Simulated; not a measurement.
# Two self-consistent states of CuMoO4, part 2 of 2

Aim: solve CuMoO4 (a structure type of another compound, with these elements put in) from each of its saved states, at one geometry and mesh, and see which is lowest and how they differ.

DFT, PBE, with U_eff = 5.18 eV on Cu d, plane waves, PAW.

### Step 4. Run from state B

The input, input.yaml:

```yaml
crystal:
  lattice:
    - [4.7223054, 0.0, 0.0]
    - [-0.7350584, 5.81474049, 0.0]
    - [-0.21435003, 0.11480108, 4.89213537]
  atoms:
    - { symbol: Cu, position: [0.5065, 0.6608, 0.2555], spin: 2.0 }
    - { symbol: Cu, position: [0.4935, 0.3392, 0.7445], spin: 2.0 }
    - { symbol: Mo, position: [0.9775, 0.1729, 0.2447], spin: 1.32 }
    - { symbol: Mo, position: [0.0225, 0.8271, 0.7553], spin: 1.32 }
    - { symbol: O, position: [0.2635, 0.3802, 0.4015], spin: 0.6 }
    - { symbol: O, position: [0.7365, 0.6198, 0.5985], spin: 0.6 }
    - { symbol: O, position: [0.2175, 0.909, 0.4465], spin: 0.6 }
    - { symbol: O, position: [0.7825, 0.091, 0.5535], spin: 0.6 }
    - { symbol: O, position: [0.7527, 0.3567, 0.0745], spin: 0.6 }
    - { symbol: O, position: [0.2473, 0.6433, 0.9255], spin: 0.6 }
    - { symbol: O, position: [0.7845, 0.8778, 0.0729], spin: 0.6 }
    - { symbol: O, position: [0.2155, 0.1222, 0.9271], spin: 0.6 }
kpoints:
  mp_grid: { grid: [4, 3, 4], shift: [0.5, 0.0, 0.0] }
magnetization:
  spin_polarized: true
scf:
  occupations: { method: fermi_dirac }
  lower_state_search: "off"
  max_iter: 200
hamiltonian:
  pseudopotentials: { kind: paw }
  xc: pbe
  hubbard:
    projectors: all-electron-ortho-atomic
    sites: [{ species: Cu, l: d, u_eff: 5.18 }]
basis:
  ecutwfc: 420
  fft_grid_basis: typed
output:
  forces: true
  stress: true
  eigenvalues: true
  populations: true
  elf: true
  write_potential: true
  volumetric_format: npy
  dos:
    e_range: [-12, 8]
    de: 0.05
    projected: { site_lists: { Cu: [Cu], Mo: [Mo], O: [O] } }
  write_density: true
checkpoint:
  read: saved_state
```

Run with:

```
> dft run input.yaml --threads 2 --pin off --max-ram 5120MiB --backend cpu --events-out ev --progress --plain --runs-dir out
```

The program printed:

```text
Warning: checkpoint.read: basis.xc_grid differs: saved 1, current 2 (points along each axis for each point of the dense box; where the key is left out runs that use forces, runs that use the stress, dielectric runs by a finite field, finite-displacement phonons, runs of phonons.displacement_patterns under a GGA or a meta-GGA, phonons by method: dfpt, dielectric runs by the response, runs on support functions, runs on PAW files under a meta-GGA or a hybrid on one, runs at kind: all_electron or under a hybrid on a GGA, runs under a text's formulas of a gradient, and runs on PAW files that evaluate rPW86 or Becke's exchange or LYP's correlation can take a finer level, which can go by the root key accuracy; a number is taken as typed: the saved number, typed, holds this deck to the state's level, where the deck is accepted there); the SCF iterates at this deck's level from the saved density; a trajectory continued from that state goes on on another energy surface; basis.xc_grid: 1, typed and accepted, keeps it on the saved one
Warning: RAYON_NUM_THREADS=2 ignored (pool sized by the plan → 2); use --threads N
Cu: projections on atomic orbitals take those of the free atom [Ne] 3s2 3p6 3d10 4s1, of charge +0.00 (hamiltonian.pseudopotentials.projection_atoms); the dataset's partial waves leave at most 2.0e-6 of an orbital's norm unspanned inside its sphere
Mo: projections on atomic orbitals take those of the free atom [Ar 3d10] 4s2 4p6 4d5 5s1, of charge +0.00 (hamiltonian.pseudopotentials.projection_atoms); the dataset's partial waves leave at most 6.0e-6 of an orbital's norm unspanned inside its sphere
O: projections on atomic orbitals take those of the free atom [He] 2s2 2p4, of charge +0.00 (hamiltonian.pseudopotentials.projection_atoms); the dataset's partial waves leave at most 1.9e-8 of an orbital's norm unspanned inside its sphere
Engine: dft, aarch64-unknown-linux-gnu
Pseudopotentials: kind: paw
Pseudopotential: Cu, paw, valence charge 19, recommended cutoff 420 eV (normal), Cu.paw
Pseudopotential: Mo, paw, valence charge 14, recommended cutoff 420 eV (normal), Mo.paw
Pseudopotential: O, paw, valence charge 6, recommended cutoff 420 eV (normal), O.paw
Functional definition: PBE
  parameter kappa = 0.804
  parameter beta = 0.06672455060314922
  exchange = pbe_x(kappa = kappa, mu = beta*pi^2/3)
  correlation = pbe_c(beta = beta)
Crystal: 12 atoms, lattice volume = 134.333 Å³
Basis set: ecut = 420 eV, 2621 PW (Γ), exchange–correlation on 64×80×72 points (8 copies of the dense FFT grid, shifted against one another)
Bands: 76, of which v1, the nominal top of the filled ones, is band 57 counted from 1 (56 counted from 0)
Symmetry: 2 space group operations
Space group: P-1 (ITA 2), of the structure as read, at distance tolerance 5.1e-5 Å
Magnetic group: BNS 2.4 (UNI 4), of the structure as read, at distance tolerance 5.1e-5 Å
k-points: 24 of 48
Non-local potential: Cu, projectors of the file, l = 0: 3, l = 1: 2, l = 2: 3, l = 3: 1
Non-local potential: Mo, projectors of the file, l = 0: 3, l = 1: 2, l = 2: 2, l = 3: 1
Non-local potential: O, projectors of the file, l = 0: 2, l = 1: 2, l = 2: 1
PAW form: soft (Blöchl's): semilocal exchange-correlation on the pseudo side does not see the compensation charge
PAW one-centre angular grid: Cu, 590 points (default); XC on 64 Gauss nodes
PAW one-centre angular grid: Mo, 590 points (default); XC on 64 Gauss nodes
PAW one-centre angular grid: O, 110 points (default); XC on 64 Gauss nodes
Initial density: read from a saved state, or passed on in memory by an earlier SCF of this step, an earlier step, the calling program or the single point that the run made first
Starting moments: Σ|m| = 11.44 μB on 12 of 12 sites; this step starts from the density that it was given
Initial wavefunctions: pseudopotential atomic-orbital guess
Functional: x = pbe(κ = 0.804, μ = 0.2195149727645171), c = pbe(β = 0.06672455060314922)
iter 1 solved again at ethr=1.30e-5 eV; its pass at ethr=3.10e-3 eV (dr2=1.48e-2 eV) is discarded
SCF iter   1: F=—  HF=-27696.985905 eV  |F-HF|=—  |Δ(HF+E_count)|=         —  Δρ=1.02e-2 (↑1.02e-2 ↓8.29e-3)  dr2=1.44e-2  dr2_m=5.34e-2  M=1.998 μB ∫|m|=2.104 μB  β_m=0.30  ethr=1.30e-5  ⟨swp⟩=2.4  Hψ=20058  notcnv=0
preconditioner: auto → Resta (q_TF=auto, 2.655 Å⁻¹)  ε∞=6.0  [insulator: Δε(μ)=1.004 eV  Ē_g=12.984 eV  σ=0.100 eV  W_gap=0.99  n_scr=36 (ndim 8)  ℏωp=29.0 eV  f_vac=0.059  D(μ)=0.03/eV (n_scr^D=0)  ε∞_Penn≈6.0]
spin=Collinear: Resta preconditioning applied to the charge; magnetization (m = ρ↑ − ρ↓) channel mixes plain (no charge-response kernel on spin).
SCF iter   2: F=—  HF=-27697.242268 eV  |F-HF|=—  |Δ(HF+E_count)|=   2.56e-1  Δρ=7.20e-3 (↑7.20e-3 ↓5.85e-3)  dr2=7.08e-3  dr2_m=2.63e-2  M=1.998 μB ∫|m|=2.104 μB  β_m=0.30  ethr=1.26e-5  ⟨swp⟩=2.0  Hψ=6503  notcnv=0
SCF iter   3: F=—  HF=-27697.474431 eV  |F-HF|=—  |Δ(HF+E_count)|=   2.32e-1  Δρ=3.35e-3 (↑3.35e-3 ↓3.18e-3)  dr2=2.70e-4  dr2_m=1.28e-2  M=1.998 μB ∫|m|=2.103 μB  β_m=0.30  ethr=6.21e-6  ⟨swp⟩=2.0  Hψ=6767  notcnv=0
SCF iter   4: F=—  HF=-27697.555773 eV  |F-HF|=—  |Δ(HF+E_count)|=   8.13e-2  Δρ=2.29e-3 (↑2.29e-3 ↓2.25e-3)  dr2=6.76e-5  dr2_m=6.30e-3  M=1.998 μB ∫|m|=2.102 μB  β_m=0.30  ethr=2.37e-7  ⟨swp⟩=2.0  Hψ=7298  notcnv=0
SCF iter   5: F=—  HF=-27697.600410 eV  |F-HF|=—  |Δ(HF+E_count)|=   4.46e-2  Δρ=1.59e-3 (↑1.59e-3 ↓1.59e-3)  dr2=4.11e-5  dr2_m=3.11e-3  M=1.998 μB ∫|m|=2.102 μB  β_m=0.30  ethr=5.93e-8  ⟨swp⟩=2.6  Hψ=7423  notcnv=0
SCF iter   6: F=—  HF=-27697.624331 eV  |F-HF|=—  |Δ(HF+E_count)|=   2.39e-2  Δρ=1.12e-3 (↑1.12e-3 ↓1.12e-3)  dr2=1.13e-5  dr2_m=1.54e-3  M=1.998 μB ∫|m|=2.102 μB  β_m=0.30  ethr=3.61e-8  ⟨swp⟩=2.1  Hψ=6810  notcnv=0
Mixer restart at iter 6: flushing history
spin-set hold released at iteration 6 (site moments contracting): the magnetisation degrees of freedom join the quasi-Newton model from the next iteration; the mixer history was flushed
SCF iter   7: F=—  HF=-27697.636482 eV  |F-HF|=—  |Δ(HF+E_count)|=   1.22e-2  Δρ=7.89e-4 (↑7.89e-4 ↓7.84e-4)  dr2=5.24e-6  dr2_m=7.60e-4  M=1.998 μB ∫|m|=2.102 μB  β_m=0.65  ethr=9.92e-9  ⟨swp⟩=2.0  Hψ=6411  notcnv=0
SCF iter   8: F=—  HF=-27697.648978 eV  |F-HF|=—  |Δ(HF+E_count)|=   1.25e-2  Δρ=3.57e-5 (↑3.57e-5 ↓3.52e-5)  dr2=6.84e-6  dr2_m=1.97e-7  M=1.998 μB ∫|m|=2.101 μB  β_m=0.60  ethr=4.60e-9  ⟨swp⟩=3.0  Hψ=9034  notcnv=0
SCF iter   9: F=—  HF=-27697.648981 eV  |F-HF|=—  |Δ(HF+E_count)|=   3.47e-6  Δρ=1.61e-5 (↑1.61e-5 ↓1.49e-5)  dr2=1.13e-6  dr2_m=9.20e-8  M=1.998 μB ∫|m|=2.101 μB  β_m=0.65  ethr=4.60e-9  ⟨swp⟩=2.0  Hψ=5221  notcnv=0
SCF iter  10: F=—  HF=-27697.648983 eV  |F-HF|=—  |Δ(HF+E_count)|=   2.04e-6  Δρ=7.13e-6 (↑7.13e-6 ↓7.05e-6)  dr2=2.46e-7  dr2_m=1.87e-8  M=1.998 μB ∫|m|=2.101 μB  β_m=0.82  ethr=9.94e-10  ⟨swp⟩=2.0  Hψ=5221  notcnv=0
SCF iter  11: F=—  HF=-27697.648984 eV  |F-HF|=—  |Δ(HF+E_count)|=   6.50e-7  Δρ=7.34e-6 (↑7.04e-6 ↓7.34e-6)  dr2=2.74e-7  dr2_m=6.35e-10  M=1.998 μB ∫|m|=2.101 μB  β_m=0.67  ethr=8.77e-11  ⟨swp⟩=9.6  Hψ=21619  notcnv=0
SCF iter  12: F=-27697.648984 eV  HF=-27697.648984 eV  |F-HF|=2.14e-8  |Δ(HF+E_count)|=   2.35e-8  Δρ=1.34e-6 (↑1.22e-6 ↓1.34e-6)  dr2=1.10e-8  dr2_m=4.23e-10  M=1.998 μB ∫|m|=2.101 μB  ethr=8.77e-11  ⟨swp⟩=5.7  Hψ=19748  notcnv=0
SCF 1 converged in 12 iterations: F = -27697.648984 eV  dr2 = 1.10e-8
SCF converged after 12 iterations
Magnetization: 1.9978 μB (57.9989 up, 56.0011 down)
Absolute magnetization: 2.0724 μB (∫|ρ↑−ρ↓|, with the PAW one-centre terms)
Spin contamination: 0.0068 ħ² per cell (⟨S²⟩ above its minimum at these occupations)
Per-site moments (μB) at R_I (Å): [(0.6763711888535425, 0.7998207625169099), (0.676371188853542, 0.7998207625169097), (0.011545720270456588, 0.7309736954986907), (0.011545720270456642, 0.7309736954986905), (0.10932558099146145, 0.7652286316586314), (0.10932558099146142, 0.7652286316586314), (0.02513909848633308, 0.7533637097437847), (0.02513909848633304, 0.7533637097437851), (0.05375135802656688, 0.7309736954986907), (0.05375135802656691, 0.7309736954986905), (0.07146195681809278, 0.7998207625169099), (0.07146195681809286, 0.7998207625169097)]
Free energy (F): -27697.648984 eV
Harris-Foulkes:  -27697.648984 eV  (|F-HF|=2.14e-8)
Internal energy: -27697.646952 eV  (E = F + TS)
E sigma→0 (E₀):  -27697.647968 eV
Entropy (-TS):   -0.002032 eV (-0.169 meV/atom)
Fermi energy:    9.240364 eV
--- Per-component energies (eV) ---
  E_band       = -1444.843529
  E_kinetic    = 2859.671742
  E_local      = -15438.517145  (includes V_loc(G=0)·N_el)
  E_nonlocal   = 1440.445749
  E_hartree    = 6313.960484
  E_xc         = -1127.248598
  E_vxc        = -1429.965281  (∫ρ·V_xc dr)
  E_hubbard    = 1.524101  (on-site DFT+U / exact-exchange correction)
  E_vhub       = -45.004058  (the Hubbard potential's part of the band-sum identity)
  E_paw        = -10982.760751  (= ΣΔE_a)
  E_vpaw       = -1459.411818  (= ΣTr[D̂ρ^β])
  E_aug_tail   = 0.020302  (compensation charges beyond the density's cutoff)
  E_ewald      = -10764.742837
  E_smearing   = -0.002032  (= −TS)
  E_closure    = -0.000000  (closes the sum)
  Σ components = -27697.648984   (vs F -27697.648984, Δ=0.00e0)
--- Forces (eV/Å), atoms counted from 1 ---
  atom   1  Cu    -0.16343230    -0.22036568     0.01343770
  atom   2  Cu     0.16343230     0.22036568    -0.01343770
  atom   3  Mo    -0.49721532     0.38152835     0.46271921
  atom   4  Mo     0.49721532    -0.38152835    -0.46271921
  atom   5  O     -0.07583341    -0.15260349    -0.02422289
  atom   6  O      0.07583341     0.15260349     0.02422289
  atom   7  O     -0.20378089    -0.19713878     0.52716281
  atom   8  O      0.20378089     0.19713878    -0.52716281
  atom   9  O      0.11504374    -0.37824023     0.05281316
  atom  10  O     -0.11504374     0.37824023    -0.05281316
  atom  11  O      0.22807720     0.38827250    -0.15637018
  atom  12  O     -0.22807720    -0.38827250     0.15637018
  max |Σ_I F_I| component: 0.00e0 eV/Å
--- Stress (GPa, compression-positive) ---
        2.014969      -0.748101       0.673850
       -0.748094       2.536260       0.454494
        0.673830       0.454481       0.985238
  P = ⅓ Tr σ = 1.8455 GPa (18.455 kbar)
--- Band table (eV; the first three rows and the last of 48) ---
  k-point 0 ↑: bands = ["-103.4181", "-103.4178", "-61.2526", "-61.2503", "-61.2291", "-61.2276", "-59.8082", "-59.8074", "-52.9621", "-52.9429", "-27.2769", "-27.1595", "-27.1318", "-27.0710", "-27.0517", "-26.9906", "-9.4580", "-8.5274", "-8.4118", "-8.3595", "-8.2566", "-8.1029", "-7.7112", "-7.5856", "2.0146", "2.3223", "2.4659", "2.6012", "2.9734", "3.1885", "3.3128", "3.7228", "4.0089", "4.0762", "4.2731", "4.3383", "4.4667", "4.8185", "4.9487", "4.9662", "5.0938", "5.2425", "5.7140", "5.8411", "6.0427", "6.2802", "6.5054", "6.5687", "6.6979", "6.9800", "7.1076", "7.4446", "7.5923", "7.6487", "8.0024", "8.1400", "8.1907", "8.3132", "11.3502", "11.4831", "11.6112", "11.9368", "12.2352", "12.4554", "14.8876", "14.9352", "15.4569", "15.6649", "16.1141", "18.3264", "19.2061", "19.2217", "20.2576", "20.8037", "21.1969", "21.3885"]
  k-point 1 ↑: bands = ["-103.4181", "-103.4178", "-61.2524", "-61.2505", "-61.2292", "-61.2275", "-59.8083", "-59.8073", "-52.9593", "-52.9456", "-27.2807", "-27.1564", "-27.1400", "-27.0759", "-27.0467", "-26.9838", "-9.2499", "-8.6695", "-8.4611", "-8.4167", "-8.1500", "-8.0516", "-7.8006", "-7.6261", "2.0419", "2.2330", "2.4220", "2.6806", "3.0800", "3.2725", "3.3199", "3.6356", "3.8987", "3.9678", "4.3483", "4.4472", "4.5351", "4.6255", "4.8600", "4.9277", "5.1149", "5.3962", "5.6065", "5.7803", "6.0134", "6.2746", "6.5620", "6.6707", "6.7164", "6.8491", "7.1442", "7.4853", "7.6635", "7.7723", "7.8606", "8.0810", "8.2307", "8.5445", "11.3881", "11.4611", "11.6041", "11.8379", "12.1345", "12.3313", "14.6513", "14.7846", "15.7419", "15.9023", "16.3926", "18.4624", "19.0559", "19.2941", "20.1501", "20.6628", "21.0490", "21.6661"]
  k-point 2 ↑: bands = ["-103.4182", "-103.4178", "-61.2521", "-61.2508", "-61.2292", "-61.2275", "-59.8084", "-59.8072", "-52.9529", "-52.9521", "-27.2840", "-27.1554", "-27.1452", "-27.0805", "-27.0424", "-26.9776", "-8.8954", "-8.8031", "-8.5290", "-8.4759", "-8.1910", "-8.0898", "-7.7999", "-7.6652", "2.0957", "2.1965", "2.3975", "2.5709", "3.2076", "3.3133", "3.5315", "3.6722", "3.9756", "4.0194", "4.1930", "4.3834", "4.4243", "4.5510", "4.9147", "5.1247", "5.2501", "5.3313", "5.5260", "5.6691", "5.8804", "6.1211", "6.2532", "6.5730", "6.8502", "7.0294", "7.2001", "7.4147", "7.6590", "7.8059", "8.0259", "8.1180", "8.2609", "8.6010", "11.3920", "11.5276", "11.6531", "11.7878", "11.8963", "12.0048", "14.7050", "14.7695", "15.9855", "16.2799", "17.0696", "17.4753", "19.0881", "19.4283", "20.1432", "20.7197", "21.0789", "21.7010"]
  k-point 23 ↓: bands = ["-102.5053", "-102.5051", "-60.0890", "-60.0870", "-60.0660", "-60.0642", "-59.4886", "-59.4875", "-52.9434", "-52.9290", "-27.2630", "-27.1375", "-27.1148", "-27.0617", "-27.0319", "-26.9614", "-8.9531", "-8.5092", "-8.3587", "-8.2202", "-8.1134", "-7.9575", "-7.6278", "-7.6092", "2.5368", "2.8439", "3.1343", "3.4381", "3.7256", "3.8105", "4.0616", "4.1868", "4.3373", "4.4773", "4.6141", "4.7765", "4.8974", "5.0203", "5.1292", "5.2633", "5.4363", "5.7358", "5.8203", "6.2399", "6.4129", "6.5699", "6.7209", "6.8286", "7.0618", "7.2280", "7.3871", "7.6256", "7.9651", "8.0984", "8.1798", "8.3331", "9.8665", "10.1223", "11.3326", "11.5574", "11.7355", "12.0830", "12.3445", "12.4643", "14.5266", "15.1254", "15.8243", "16.1892", "17.3805", "18.1228", "19.1084", "19.6544", "19.8050", "20.2234", "21.3240", "21.9580"]
Occupation matrices written to <dir>
--- Löwdin populations: 12 sites ---
  site symbol       q [e]    m [muB]
     0     Cu     17.7677     0.6336
     1     Cu     17.7677     0.6336
     2     Mo     12.3574     0.0163
     3     Mo     12.3574     0.0163
     4      O      6.6952     0.1423
     5      O      6.6952     0.1423
     6      O      6.5971     0.0323
     7      O      6.5971     0.0323
     8      O      6.5818     0.0710
     9      O      6.5818     0.0710
    10      O      6.7255     0.0940
    11      O      6.7255     0.0940
  spilling = 0.004830 (of n_electrons = 114.000000)
```

Run time: 26 s. Hardware: 2 threads of Arm Neoverse V2, shared host; peak memory 0.76 GiB.

### Step 5. What state B looks like

Counts of states in windows (eV from the Fermi level; tetrahedra), total and projected:

```tsv
from	to	total	up	down	Cu d	Mo d	O p
-8.0	-7.0	1.12	1.12	0.00	0.69	0.09	0.32
-7.0	-6.0	6.62	3.88	2.75	2.01	1.16	3.13
-6.0	-5.0	10.98	5.85	5.13	4.13	1.68	4.80
-5.0	-4.0	12.87	6.10	6.78	6.35	1.43	4.70
-4.0	-3.0	10.05	4.74	5.31	2.72	1.36	5.50
-3.0	-2.0	10.46	4.93	5.54	1.32	0.74	7.93
-2.0	-1.0	11.11	5.84	5.28	0.92	0.33	9.55
-1.0	0.0	2.77	1.54	1.22	0.23	0.05	2.43
0.0	1.0	1.00	0.00	1.00	0.55	0.15	0.23
1.0	2.0	1.36	0.32	1.04	0.55	0.33	0.40
2.0	3.0	9.17	4.79	4.38	0.13	5.25	3.23
3.0	4.0	2.47	0.89	1.59	0.09	1.25	1.01
```

On the mesh the valence top lies at -0.54 eV and the conduction bottom at 0.46 eV on this scale.

By element, from the tables in the log (a charge is positive for electrons lost): Löwdin charges also hold the electrons that the projection spills.

```tsv
element	atoms	Löwdin charge (e)	sphere moment, size (μB)
Cu	2	+1.23	0.68
Mo	2	+1.64	0.01
O	8	-0.73 to -0.58	0.03 to 0.11
```

Löwdin charges rest on a small set of atomic orbitals that misses 0.5 % of the electrons, so they need not add up to the cell's charge and can differ from Bader's even in sign.

Eigenvalues of the corrected shells' occupation matrices:

```tsv
atom	shell	spin	eigenvalues
Cu1	d	up	0.98 0.99 0.99 1.00 1.00
Cu1	d	down	0.34 0.98 0.99 1.00 1.00
Cu2	d	up	0.98 0.99 0.99 1.00 1.00
Cu2	d	down	0.34 0.98 0.99 1.00 1.00
```

The main site moments: Cu1 up, Cu2 up.

### Step 6. The states side by side

What follows sums up all 2 parts.

```tsv
state	free energy (meV/atom)	largest site moment (μB)	size of the net moment (μB/cell)	gap (eV)	pressure (GPa)	largest force (eV/Å)	SCF cycles
A	0.0	0.66	0.00	1.41	1.8	0.82	10
B	2.5	0.68	2.00	0.99	1.8	0.78	12
```

**Reading.** State A lies lowest, 2.5 meV per atom under state B. Every run converged, so convergence alone does not show that a state is the lowest.
